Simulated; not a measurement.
An input:

```yaml
crystal:
  lattice:
    - [5.7282068801, 0.0, 0.0]
    - [-2.8641034401, 4.9607726763, 0.0]
    - [0.0, 0.0, 3.4317671413]
  atoms:
    - { symbol: La, position: [1.0, 1.0, 0.0] }
    - { symbol: La, position: [0.3333333333, 0.6666666667, 0.5] }
    - { symbol: La, position: [0.6666666667, 0.3333333333, 0.5] }
hamiltonian:
  xc: lda
  pseudopotentials:
    kind: paw
    paw:
      La: "pseudopotentials/La.paw"
basis:
  ecutwfc: 420
  fft_grid_basis: typed
kpoints:
  mp_grid: { grid: [9, 9, 12], shift: [0, 0, 0] }
magnetization:
  spin_polarized: false
scf:
  occupations: { method: fermi_dirac, width: 0.1 }
```

and its output:

```
Warning: the record states the generating functional pbe (its physics header spells it `PBE`), which answers neither for hamiltonian.xc's functional nor for the lda family's — results may be inconsistent (PPs are generated against a specific XC)
Engine: dft, aarch64-unknown-linux-gnu
Pseudopotentials: kind: paw
Pseudopotential: La, paw, valence charge 11, recommended cutoff 420 eV (normal) 
Functional definition: SPW92
  exchange = slater_x
  correlation = pw_c
Crystal: 3 atoms, lattice volume = 97.518 Å³
Basis set: ecut = 420 eV, 1895 PW (Γ)
Bands: 21, of which v1, the nominal top of the filled ones, is band 17 counted from 1 (16 counted from 0)
Symmetry: 24 space group operations
Space group: P6/mmm (ITA 191), of the structure as read, at distance tolerance 4.6e-5 Å
k-points: 84 of 972
Non-local potential: La, projectors of the file, l = 0: 3, l = 1: 2, l = 2: 2, l = 3: 3
PAW form: soft (Blöchl's): semilocal exchange-correlation on the pseudo side does not see the compensation charge
PAW frozen core: La, regenerated for the run's functional, and the local potential with it (the file was generated under x = pbe(κ = 0.804, μ = 0.2195149727645171), c = pbe(β = 0.06672455060314922))
PAW one-centre angular grid: La, 590 points (default); XC on 64 Gauss nodes
Initial density: superposition of atomic densities (neutral atoms: chi_scale 0, normalization atom), corrected by the library's trained network
Initial wavefunctions: pseudopotential atomic-orbital guess
Functional: x = slater, c = lda
SCF iter   1: F=—  HF=-18228.423230 eV  |F-HF|=—  |Δ(HF+E_count)|=         —  Δρ=5.59e-3  dr2=2.77e-2  ethr=1.77e-3  ⟨swp⟩=5.5  Hψ=8915  notcnv=0
SCF iter   2: F=—  HF=-18228.417719 eV  |F-HF|=—  |Δ(HF+E_count)|=   5.51e-3  Δρ=2.78e-3  dr2=4.77e-3  ethr=8.40e-5  ⟨swp⟩=3.1  Hψ=4348  notcnv=0
SCF iter   3: F=—  HF=-18228.417693 eV  |F-HF|=—  |Δ(HF+E_count)|=   2.67e-5  Δρ=6.85e-4  dr2=3.47e-4  ethr=1.45e-5  ⟨swp⟩=2.3  Hψ=2582  notcnv=0
SCF iter   4: F=—  HF=-18228.417749 eV  |F-HF|=—  |Δ(HF+E_count)|=   5.68e-5  Δρ=1.13e-4  dr2=1.56e-5  ethr=1.05e-6  ⟨swp⟩=2.0  Hψ=2096  notcnv=0
SCF iter   5: F=—  HF=-18228.417749 eV  |F-HF|=—  |Δ(HF+E_count)|=   5.14e-7  Δρ=2.57e-5  dr2=5.38e-7  ethr=4.71e-8  ⟨swp⟩=2.2  Hψ=2518  notcnv=0
SCF iter   6: F=-18228.417749 eV  HF=-18228.417749 eV  |F-HF|=4.17e-9  |Δ(HF+E_count)|=   1.70e-8  Δρ=4.19e-6  dr2=1.76e-8  ethr=3.03e-10  ⟨swp⟩=3.0  Hψ=4577  notcnv=0
SCF 1 converged in 6 iterations: F = -18228.417749 eV  dr2 = 1.76e-8
SCF converged after 6 iterations
Free energy (F): -18228.417749 eV
Harris-Foulkes:  -18228.417749 eV  (|F-HF|=4.17e-9)
Internal energy: -18228.283000 eV  (E = F + TS)
E sigma→0 (E₀):  -18228.350375 eV
Entropy (-TS):   -0.134749 eV (-44.916 meV/atom)
Fermi energy:    12.524216 eV
--- Per-component energies (eV) ---
  E_band       = -81.304026
  E_kinetic    = 586.533753
  E_local      = -884.743891  (includes V_loc(G=0)·N_el)
  E_nonlocal   = 296.338584
  E_hartree    = 283.022666
  E_xc         = -418.046825
  E_vxc        = -446.200504  (∫ρ·V_xc dr)
  E_paw        = -15730.732423  (= ΣΔE_a)
  E_vpaw       = -199.274502  (= ΣTr[D̂ρ^β])
  E_aug_tail   = -0.000001  (compensation charges beyond the density's cutoff)
  E_ewald      = -2361.623012
  E_core_change = 0.968149  (= ΣΔE_core)
  E_smearing   = -0.134749  (= −TS)
  E_closure    = 0.000000  (closes the sum)
  Σ components = -18228.417749   (vs F -18228.417749, Δ=0.00e0)
```

Timing: the run behind this (3 atoms in its input) took 4.8 s of wall time on 2 threads (processor not recorded). The program was a development build.
